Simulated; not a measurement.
**GdBr₃ in the BiF3-type structure**

Computed with an electronic-structure code (plane waves, PAW, 420 eV cutoff): PBE, scalar-relativistic, collinear spin, 10×10×10 k-mesh, Gaussian smearing of 0.05 eV. The datasets are the program's generated set soft_2.

```cif
data_structure
_symmetry_space_group_name_H-M 'P 1'
_symmetry_Int_Tables_number 1
_cell_length_a 5.2731
_cell_length_b 5.2731
_cell_length_c 5.2731
_cell_angle_alpha 60.000
_cell_angle_beta 60.000
_cell_angle_gamma 60.000
_cell_volume 103.68
loop_
_atom_site_label
_atom_site_type_symbol
_atom_site_fract_x
_atom_site_fract_y
_atom_site_fract_z
_atom_site_occupancy
Gd1 Gd 0.00000 0.00000 0.00000 1
Br1 Br 0.50000 0.50000 0.50000 1
Br2 Br 0.25000 0.25000 0.25000 1
Br3 Br 0.75000 0.75000 0.75000 1
```

The start was a prototype's sites filled with these elements. The Crystallography Open Database lists the compound in space group C2/m, so this is a trial structure.

Magnetic state: ferromagnetic, site spin moments Gd 6.86; Br 0.06 μB.

Which orbitals make up the states within about 0.6 eV of each band edge?

Valence edge: Br 4p 89 %. Conduction edge: Gd 4f 97 %. Shares are among the projected shells; the gap is 0.41 eV.

Density of states (tetrahedra, averaged over 0.5 eV; states/eV per cell of 4 atoms; energy in eV from the Fermi level; projections on Löwdin-orthogonalised atomic orbitals, summed over sites):

```csv
E,total,Br 4p,Gd 4f up,Gd 4f down,Gd 5d up,Gd 5d down
-5.10,14.1,0.6,13.4,0.0,0.0,0.0
-4.60,3.3,2.4,0.5,0.0,0.1,0.0
-4.10,5.3,4.6,0.1,0.0,0.3,0.2
-3.60,3.4,2.9,0.0,0.0,0.1,0.1
-3.10,3.5,3.1,0.0,0.0,0.1,0.1
-2.60,4.2,3.8,0.0,0.0,0.1,0.1
-2.10,3.6,3.3,0.0,0.0,0.1,0.1
-1.60,1.1,1.0,0.0,0.0,0.0,0.0
-1.10,2.4,2.1,0.0,0.0,0.1,0.0
-0.60,8.8,7.7,0.0,0.3,0.3,0.3
-0.10,0.2,0.2,0.0,0.0,0.0,0.0
0.40,14.0,0.4,0.0,13.5,0.0,0.0
0.90,0.0,0.0,0.0,0.0,0.0,0.0
1.40,0.0,0.0,0.0,0.0,0.0,0.0
1.90,0.4,0.0,0.0,0.0,0.3,0.0
2.40,2.1,0.1,0.0,0.0,1.7,0.2
2.90,4.4,0.4,0.0,0.0,2.8,0.8
3.40,5.7,0.7,0.0,0.0,2.0,2.5
3.90,4.3,0.6,0.0,0.0,1.1,2.2
4.40,3.7,0.7,0.0,0.0,0.2,1.7
4.90,2.9,0.6,0.0,0.0,0.1,0.8
5.40,0.5,0.1,0.0,0.0,0.0,0.1
5.90,0.1,0.0,0.0,0.0,0.0,0.0
```

Formal charges Gd³⁺, Br⁻ leave Gd³⁺ with an open 4f⁷ shell. A part-filled shell gives a gap only if something splits it: here on each such atom exchange fills one spin channel and leaves the other empty, so the half-filled shell acts almost as a closed one, and the gap is 0.41 eV.

Without a U the empty f levels lie too low, so this edge is partly the functional's doing; with a U it could pass to the Gd d band and the gap widen.

Hund's first rule gives Gd³⁺ with 7 f electrons 7 unpaired spins, a spin moment of 7 μB; the run has 6.86 μB on Gd (atomic spheres) and 7.22 f electrons on orthogonalised orbitals. The moment is close to the ion's, so in this run the shell is localised and nearly fully polarised.

Semilocal functionals without a U place occupied f levels too high and empty ones too low, so gaps that touch them come out too small. No spin–orbit coupling, a notable omission for heavy elements. The run wasn't fully tested for a lower electronic state. Site moments are of spin, integrated over atomic spheres. The moments were started parallel, and the real magnetic order may be another.

Cost: the run behind this (4 atoms in its input, 2 SCF iterations) took 44 s of wall time on 2 threads of Arm Neoverse V1, with a peak memory of 0.74 GiB. Command: `dft run input.yaml --threads 2 --pin off --max-ram 2662MiB --backend cpu --events-out ev --progress --plain --runs-dir out`. The host was shared with other jobs. The program was a development build.
